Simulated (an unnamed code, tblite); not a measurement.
YN: GFN1-xTB, run from Python

These are simulated results from tblite 0.8.0, not measurements. The cell was built from a prototype and was relaxed with r2SCAN in plane waves (unnamed code). Not every such cell is a known phase. All runs are without spin polarisation.

It is hexagonal, P6_3/mmc (No. 194); conventional cell a = 4.019 Å, c = 4.904 Å, 17.15 Å³ an atom. Y has 5 N at 2.32–2.45 Å; N has 5 Y at 2.32–2.45 Å.

tblite solves periodic systems at the zone centre alone, so the script builds a cluster of 3×3×2 conventional cells (72 atoms), which folds in a coarse mesh of k points.

run.py reads:

```python
import json
from ase import Atoms
from ase.build import make_supercell
from ase.units import Bohr, GPa, Hartree
from tblite.interface import Calculator

atoms = Atoms(['Y', 'Y', 'N', 'N'],
              cell=[[4.018871, 0.0, 0.0], [-2.009436, 3.480444, 0.0], [0.0, 0.0, 4.904275]],
              scaled_positions=[[0.333333, 0.666667, 0.25], [0.666667, 0.333333, 0.75], [0.666667, 0.333333, 0.25], [0.333333, 0.666667, 0.75]],
              pbc=True)
cluster = make_supercell(atoms, [[3, 0, 0], [0, 3, 0], [0, 0, 2]])
calc = Calculator('GFN1-xTB', cluster.numbers, cluster.positions / Bohr, lattice=cluster.cell[:] / Bohr, periodic=cluster.pbc)
calc.set('temperature', 0.02 / Hartree)
calc.set('max-iter', 150)
res = calc.singlepoint()
levels = res.get('orbital-energies') * Hartree
nv = round(res.get('orbital-occupations').sum() / 2)
cells = len(cluster) // len(atoms)
out = {'energy_per_cell': res.get('energy') * Hartree / cells, 'homo': levels[nv - 1], 'lumo': levels[nv],
       'stress': (-res.get('virial') * Hartree / cluster.get_volume() / GPa).tolist(), 'charges': res.get('charges')[:len(atoms)].tolist(), 'electrons': 2 * nv / cells}
json.dump(out, open('results.json', 'w'))
for key, value in out.items():
    print(key, value)
```

Command: `python run.py`.

The log:

```
------------------------------------------------------------
  cycle        total energy    energy error   density error
------------------------------------------------------------
      1     -116.5392487612  -1.1637690E+02   1.4186886E+00
      2     -58.25777303078   5.8281476E+01   2.7694819E+00
      3     -129.3885845694  -7.1130812E+01   9.8948407E-01
      4     -147.5264624658  -1.8137878E+01   4.0024969E-01
      5     -148.4818082547  -9.5534579E-01   2.8284089E-01
      6     -137.0340269662   1.1447781E+01   5.9415139E-01
      7     -149.6356555624  -1.2601629E+01   1.6015170E-01
      8     -149.9522461561  -3.1659059E-01   1.4235909E-01
      9     -150.1688832741  -2.1663712E-01   1.0958341E-01
     10     -150.3843513456  -2.1546807E-01   5.6557902E-02
     11     -150.4277178547  -4.3366509E-02   2.8480467E-02
     12     -150.4637045611  -3.5986706E-02   1.8527921E-02
     13     -150.4700268886  -6.3223275E-03   1.1526014E-02
     14     -150.4703367934  -3.0990481E-04   1.0864909E-02
     15     -150.4712755231  -9.3872973E-04   8.9909023E-03
     16     -150.4717008220  -4.2529881E-04   7.7323645E-03
     17     -150.4721048147  -4.0399277E-04   6.8491823E-03
     18     -150.4727682171  -6.6340237E-04   5.2439177E-03
     19     -150.4728818656  -1.1364847E-04   4.9457949E-03
     20     -150.4730278274  -1.4596186E-04   4.5812772E-03
     21     -150.4732410645  -2.1323707E-04   3.8091943E-03
     22     -150.4735341687  -2.9310414E-04   2.3264155E-03
     23     -150.4736539173  -1.1974869E-04   1.3555793E-03
     24     -150.4737051825  -5.1265176E-05   6.3528633E-04
     25     -150.4737124234  -7.2408866E-06   3.7552300E-04
     26     -150.4737150489  -2.6255097E-06   1.8468169E-04
     27     -150.4737153709  -3.2200765E-07   1.4515449E-04
     28     -150.4737157474  -3.7642775E-07   8.0658913E-05
     29     -150.4737159049  -1.5758198E-07   3.1224312E-05
     30     -150.4737159176  -1.2684040E-08   2.1981561E-05
     31     -150.4737159308  -1.3141204E-08   2.8511823E-06
------------------------------------------------------------

energy_per_cell -227.47768726182528
homo -10.821315398929341
lumo -10.509467874811767
stress [[-0.29902016269407217, -4.97274038753586e-05, 1.1206207843560883e-06], [-4.9727403875126336e-05, -0.29907795399752474, -6.469909967621869e-07], [1.1206207842464266e-06, -6.469909965117929e-07, 6.790225154977614]]
charges [0.6598215996866366, 0.65981778174654, -0.6598139094434303, -0.659812987460036]
electrons 16.0
```

The cycle table is in hartree for the whole cluster, and the lines after it are in eV (the energy for one cell). The printed stress is in GPa and positive in compression, and the pressure is its mean diagonal.

GFN1-xTB gives a gap of 0.31 eV. On the same cell, plane-wave PBE (unnamed code, 12×12×6 k points and the special points) gives a gap of 0.72 eV and r2SCAN a gap of 1.11 eV; on shared hosts these took about 6.8 and 17 core-seconds on the 4-atom cell. Semilocal gaps usually lie below measured ones. xTB was fitted to molecules, so gaps, charges and pressures of solids can be far off, and the gap also depends on the size of the cluster.

The same script was run on cells scaled at fixed shape and fractional coordinates:

| volume (Å³/atom) | energy (meV/atom) | pressure (GPa, positive in compression) | gap (eV) |
| --- | --- | --- | --- |
| 15.09 | 62.5 | 8.74 | 0.34 |
| 16.12 | 20.8 | 4.61 | 0.32 |
| 17.15 | 0.0 | 2.06 | 0.31 |
| 18.18 | -7.7 | 0.42 | 0.31 |
| 19.21 | -6.7 | -0.69 | 0.31 |

A Birch-Murnaghan fit puts the minimum at 18.53 Å³/atom, 8.1 % above the given cell, with a bulk modulus of 19.9 GPa at fixed shape.

xTB was fitted mostly to molecules, and a small cluster samples few k points, so gaps, pressures and kinks along a curve can be far from a solid's.
